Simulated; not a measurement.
# CuO

```
Cu O
1.0
     0.00000    2.12254    2.12254
     2.12254    0.00000    2.12254
     2.12254    2.12254    0.00000
Cu O
1 1
Direct
  0.00000 0.00000 0.00000
  0.50000 0.50000 0.50000
```

Atoms are numbered in the order listed.

The structure comes from a relaxation in the same program, started in the rocksalt type, and has space group Fm-3m. Whether it is a known phase or the ground state wasn't checked.

Methods: DFT, PBE, all-electron LAPW, scalar-relativistic; DFT, PBE, PAW with the program's default frozen-core files, scalar-relativistic.

For LAPW: a Γ-centred 16×16×16 k mesh, Fermi–Dirac smearing of 0.08 eV, basis error target 0.5 meV/atom, no spin polarisation. PAW takes a cutoff of 420 eV at this cell. The runs share mesh, smearing and spin set-up. Values come from LAPW unless marked.

```
Band gap                                                                                                               : none: with an odd electron count and no spin polarisation the bands can't all be full, a metal in this set-up (spin order or a larger cell could open a gap)
Density of states at the Fermi level (0.2 eV bin)                                                                      : 1.54 states/eV per cell
Löwdin charges (with 0.11 e of the cell spilling out of the atomic basis, so their sizes and signs hang on that basis) : Cu1 1.05, O2 -0.94 e
Bader charges (from the PAW run)                                                                                       : Cu1 +1.06, O2 -1.06 e
Volume per atom                                                                                                        : 9.56 Å³
Pressure at this cell                                                                                                  : -0.6 kbar
```

Of two timed runs behind this (inputs of 2 atoms), the shorter took 9.6 s of wall time and the longer 14 s, on one thread of AMD EPYC 9R45 (Zen 5). Launch command: `dft run input.yaml --threads 1 --pin off --max-ram 2048MiB --backend cpu --events-out ev --progress --plain --runs-dir out`. The hosts were shared, and the program was a development build.
